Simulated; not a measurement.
Cu Kα1 powder pattern (kinematic, no thermal factors).
2θ (°) (relative intensity): 14.03 (11), 17.91 (73), 22.65 (100), 22.80 (44), 22.98 (67), 23.45 (59), 28.28 (3), 31.73 (19), 33.42 (11), 33.44 (7), 33.90 (16), 34.21 (10), 34.34 (2), 34.51 (7), 35.18 (8), 36.27 (22), 37.07 (12), 38.86 (6), 39.27 (5), 42.45 (16), 42.49 (21), 42.99 (4), 43.58 (14), 46.26 (2), 46.66 (5), 46.97 (2), 47.18 (3), 47.96 (4), 48.31 (1), 49.10 (1), 49.57 (2), 50.48 (5), 50.64 (6), 51.00 (7), 51.38 (6), 51.66 (8), 52.19 (6), 53.70 (3), 55.12 (3), 55.66 (4), 56.77 (5), 57.01 (9), 57.02 (8), 57.08 (4), 57.12 (6), 57.30 (2), 57.48 (6), 57.93 (13), 57.93 (1), 58.24 (3), 58.81 (4), 58.94 (3), 59.42 (4), 61.25 (2), 61.40 (2), 61.99 (3), 62.41 (2), 63.16 (3), 63.93 (2), 64.02 (4), 64.71 (3), 65.64 (2), 66.29 (5), 66.42 (2), 66.63 (3), 66.84 (3), 67.26 (4), 67.70 (5), 67.73 (2), 68.71 (2), 68.78 (2), 68.92 (3), 69.57 (3), 69.80 (3), 69.85 (3), 70.26 (3), 70.94 (2), 71.13 (1), 72.08 (1), 73.41 (1), 74.83 (2), 75.29 (2), 75.36 (1), 76.01 (2), 76.99 (3), 77.60 (1), 77.81 (2), 77.86 (2), 78.46 (2), 78.84 (2), 78.91 (2), 78.95 (1), 79.44 (2), 80.83 (3), 80.88 (2), 81.16 (3), 83.49 (2), 83.64 (1), 84.25 (1), 84.71 (1), 84.96 (1), 85.80 (1), 86.36 (2), 86.62 (1), 87.88 (1), 89.44 (2)

The pattern is computed from a structure relaxed with DFT PBE, scalar-relativistic, plane waves, PAW. No spin polarisation. Its elements are O, Ru, Ti.

Give the structure.

Ti2RuO6.
Space group C2 (No. 5). a = 9.698 Å, b = 5.757 Å, c = 6.309 Å, α = 90.00°, β = 91.65°, γ = 90.00°
| atom | site | symmetry | x | y | z |
| --- | --- | --- | --- | --- | --- |
| Ti | 4c | 1 | 0.7365 | 0.2577 | 0.6640 |
| Ru | 2a | 2 | 0.5000 | 0.9935 | 0.0000 |
| O | 4c | 1 | 0.6287 | 0.7986 | 0.1326 |
| O | 4c | 1 | 0.5747 | 0.1732 | 0.7896 |
| O | 4c | 1 | 0.7880 | 0.0237 | 0.4852 |

A pattern alone doesn't exclude other cells with like lines; this is the one computed.

It was reached by relaxing an invented guess, and it needn't be the stable form of this composition.

Wall time of the runs with 9 atoms in the input, where recorded: PBE single point, 2.4 min; PBE cell relaxation, 5 min. They ran on 4 threads of Arm Neoverse V2. Launch command: `dft run input.yaml --threads 4 --pin off --max-ram 8192MiB --backend cpu --events-out ev --progress --plain --runs-dir out`. The times give a sense of scale, and aren't a controlled comparison. The hosts were shared with other jobs. The program was a development build.
